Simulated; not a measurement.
# TiSb: from a first guess to the relaxed zincblende type

First guess:

```xyz
2
Lattice="0.0000 3.2195 3.2195 3.2195 0.0000 3.2195 3.2195 3.2195 0.0000" Properties=species:S:1:pos:R:3 pbc="T T T"
Ti    0.0000    0.0000    0.0000
Sb    1.6098    1.6098    1.6098
```

Computed with an electronic-structure code, DFT, PBE, PAW with the program's default frozen-core files, scalar-relativistic.

Cell and atoms relax within the symmetry of the start on a 9×9×9 k mesh with 0.05 eV Fermi–Dirac smearing.

The start is built from a prototype, known or not as a phase of this compound; the cutoff is 420 eV.

Spin polarisation is left out, and whether a magnetic state lies lower isn't shown here.

No spin–orbit coupling, which matters for the heavy atoms here.

Task: What is the pressure of the first guess?

Result: -3.74 GPa.

Task: What does it relax to?

Result: a = 6.263 Å, b = 6.263 Å, c = 6.263 Å, α = 90.00°, β = 90.00°, γ = 90.00° (conventional cell), 30.71 Å³ per atom:
```xyz
2
Lattice="0.0000 3.1315 3.1315 3.1315 0.0000 3.1315 3.1315 3.1315 0.0000" Properties=species:S:1:pos:R:3 pbc="T T T"
Ti    0.0000    0.0000    0.0000
Sb    1.5657    1.5657    1.5657
```

Task: How much energy does the relaxation release?

Result: 34 meV/atom.

Time and hardware: the run behind this (2 atoms in its input) took 24 s on one thread (processor not recorded). Launch command: `dft run input.yaml --threads 1 --pin off --max-ram 2048MiB --backend cpu --events-out ev --progress --plain --runs-dir out`. The program was a development build.
